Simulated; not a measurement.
**(001) slabs of rocksalt SrO: levels below vacuum by thickness and ending**

Calculated with an electronic-structure code (density functional theory, PAW, plane waves); no spin–orbit coupling unless a column names it. Both faces alike, 1×1 cell, over 10 Å of vacuum, atoms relaxed with PBEsol at the bulk lattice; levels by HSE06 on a 4×4×1 mesh. Either level can be a surface state, most often on bare faces.

| ending | thickness as cut (Å) | top filled level below vacuum (eV) | lowest empty level below vacuum (eV) | gap (eV) | PBEsol gap (eV) |
| --- | --- | --- | --- | --- | --- |
| bare | 12.8 | 4.38 | 0.85 | 3.53 | 2.62 |
| bare | 17.9 | 4.37 | 0.85 | 3.52 | 2.61 |
| bare | 23.1 | 4.38 | 0.84 | 3.53 | 2.63 |

Thickness has almost no effect on these bare SrO slabs: the top filled level stays at 4.37–4.38 eV below vacuum and the lowest empty level at 0.84–0.85 eV. This fits a nonpolar rocksalt (001) surface, where each plane contains equal numbers of Sr²⁺ and O²⁻ ions and no electrostatic potential builds up across the slab. Quantum confinement would normally narrow the gap as the slab thickens, and no such narrowing appears.

The HSE06 gap of about 3.53 eV is well below the known gap of bulk SrO. Surface states are the probable main cause: missing neighbours weaken the Madelung potential, raising O 2p levels and lowering Sr-derived empty levels at the faces. The hybrid functional's tendency to underestimate gaps in wide-gap ionic oxides may add to the difference. The steady values therefore support converged frontier levels for this bare surface, but not a converged bulk gap or bulk band-edge positions. Layer-resolved state densities would be needed to separate the surface and bulk contributions.

Time and hardware: 11 timed runs behind this (inputs of 2 to 20 atoms) took 1.8 s to 2.8 min of wall time each (median 11 s), on 7 to 8 threads of Arm Neoverse V2, plus one NVIDIA GB200 or GB300 GPU for 6 of the runs. For example: PBEsol single point (2 atoms), 1.8 s on one NVIDIA GB300 GPU, with 8 threads; HSE06 single point (4 runs, 2 to 20 atoms), 11 s to 2.8 min each on 7 to 8 threads, plus one NVIDIA GB200 or GB300 GPU for 2 of the runs. Each time covers all that its run computed. The hosts were shared with other jobs. The program was a development build.
